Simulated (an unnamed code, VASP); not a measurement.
Li in VASP and in the unnamed code

INCAR

```
SYSTEM = Li
PREC = Accurate ; ENCUT = 520
EDIFF = 1E-8 ; ISMEAR = -1
SIGMA = 0.05 ; LREAL = .False.
LASPH = .True. ; NELM = 60
ALGO = Normal ; ISIF = 2
LWAVE = .False. ; LCHARG = .False.
GGA = PE ; LEFG = .True.
NBANDS = 10
```

The input KPOINTS:

```
regular mesh
0
Gamma
  16 16 9
  0 0 0
```

Contents of POSCAR:

```
Li
1.0
    3.0235663002      0.0000000000      0.0000000000
   -1.5117831501      2.6184852260      0.0000000000
    0.0000000000      0.0000000000      4.9447413763
Li
2
Direct
    0.3333333333      0.6666666667      0.2500000000
    0.6666666667      0.3333333333      0.7500000000
```

Input for the unnamed code:

```yaml
crystal:
  lattice:
    - [3.0235663002, 0.0, 0.0]
    - [-1.5117831501, 2.618485226, 0.0]
    - [0.0, 0.0, 4.9447413763]
  atoms:
    - { symbol: Li, position: [0.3333333333, 0.6666666667, 0.25] }
    - { symbol: Li, position: [0.6666666667, 0.3333333333, 0.75] }
kpoints:
  mp_grid: { grid: [16, 16, 9] }
scf:
  occupations: { method: fermi_dirac, width: 0.05 }
hamiltonian:
  xc: pbe
  pseudopotentials: { kind: paw }
output:
  forces: true
  stress: true
  eigenvalues: true
  efg: { contact_densities: true }
  write_density: true
  write_potential: true
  elf: true
  volumetric_format: npy
```

Change from the starting cell: volume scaled by 0.97, PAW files.

Alike in both runs: task electric field gradients; functional PBE; k mesh 16 × 16 × 9; occupations fermi-dirac, width 0.05 eV; no spin polarisation.

```csv
,VASP,unnamed code
version,VASP 6.6.1,unnamed code
potentials or method,"VASP PAW PBE potentials, release 64 (Li_sv)","PAW with the unnamed code's default frozen-core files, scalar-relativistic"
plane-wave cutoff (eV),520,420
valence electrons in the cell,6,6
```

|  | VASP | unnamed code | unnamed code less VASP |
| --- | --- | --- | --- |
| Vzz of the field gradient on the site that differs most (V/Å²) | 0.0 | 0.0 | -0.01 |

Time and hardware:

|  | VASP | unnamed code |
| --- | --- | --- |
| wall time | not given | 2.1 s |
| run on | 1 core | 1 thread |
| processor | Intel Xeon Platinum 8488C (Sapphire Rapids) | AMD EPYC 9R14 (Zen 4) |
| launch command | `mpirun -np 1 vasp_std > vasp.out` | `dft run input.yaml --threads 1 --pin off --max-ram 2048MiB --backend cpu --events-out ev --progress --plain --runs-dir out` |

Each time is that of a single run on a shared host, so it is rough. A time includes anything else that the run computed. The unnamed code was a development build. These times show the scale of the cost.
